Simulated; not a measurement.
The elements of this relaxed trial crystal are hidden behind letters.

```
lattice vectors (Å)
   0.0000    2.9178    2.9178
   2.9178    0.0000    2.9178
   2.9178    2.9178    0.0000
fractional positions
X 0.5000 0.5000 0.5000
X 0.2500 0.2500 0.2500
X 0.7500 0.7500 0.7500
Z 0.0000 0.0000 0.0000
```

These are results of DFT PBE, scalar-relativistic, plane waves, PAW, not measurements. Cutoff 420 eV, Γ-centred 14×14×14 mesh (4-atom cell), Gaussian smearing of 0.10 eV, no spin polarisation.

| Item | Value |
| --- | --- |
| Space group | Fm-3m (No. 225) |
| Conventional cell | a = 5.836 Å |
| Volume per atom | 12.42 Å³ |
| Density | 6.18 g/cm³ |
| Energy over the elements | +0.03 eV/atom |
| Gap on the 14×14×14 mesh of the 4-atom cell | 0 eV (a metal) |

Energies are uncorrected and count from the elements' standard states at the same level.

Q: X is a d-block element of period 4 and Z is a p-block element of period 3. Which elements are they?

A: X = V, Z = S, so the formula is V3S, here in the BiF3 (D0_3) type. Density times volume gives a mean mass of 6.18 × 12.42/1.6605 = 46.2 u per atom, and this set has 46.2 u. Among the elements that the hints allow, noble gases aside, only these give it. V on a site of symmetry m-3m is surrounded by 8 V at 2.53 Å and 6 S at 2.92 Å; around V on a site of symmetry -43m lie 4 S at 2.53 Å, 4 V at 2.53 Å and 6 V at 2.92 Å; around S lie 8 V at 2.53 Å and 6 V at 2.92 Å.

An odd number of electrons in the primitive cell allows no gap without spin; a larger cell or a magnetic state could open one. No Hubbard U is applied to the 3d shell of V. Trial moments died out on the coarse mesh, so the last step has no spin; another magnetic start might hold. A structure relaxed within its symmetry needn't be a true minimum. Another cell of V3S relaxed alike, in Pm-3n, lies 0.39 eV/atom lower, so this cell isn't the stable form at this level.

Wall time of the runs, where recorded: PBE single point (4 atoms), 11 s; PBE cell relaxation (4 runs, 4 to 8 atoms), 12 to 93 s each. They ran on one thread of Intel Xeon at 2.5 GHz (Skylake/Cascade Lake). Launch command: `dft run input.yaml --threads 1 --pin off --max-ram 2560MiB --backend cpu --events-out ev --progress --plain --runs-dir out`. The times give a sense of scale, and aren't a controlled comparison. The hosts were shared, so the times are rough. The program was a development build.
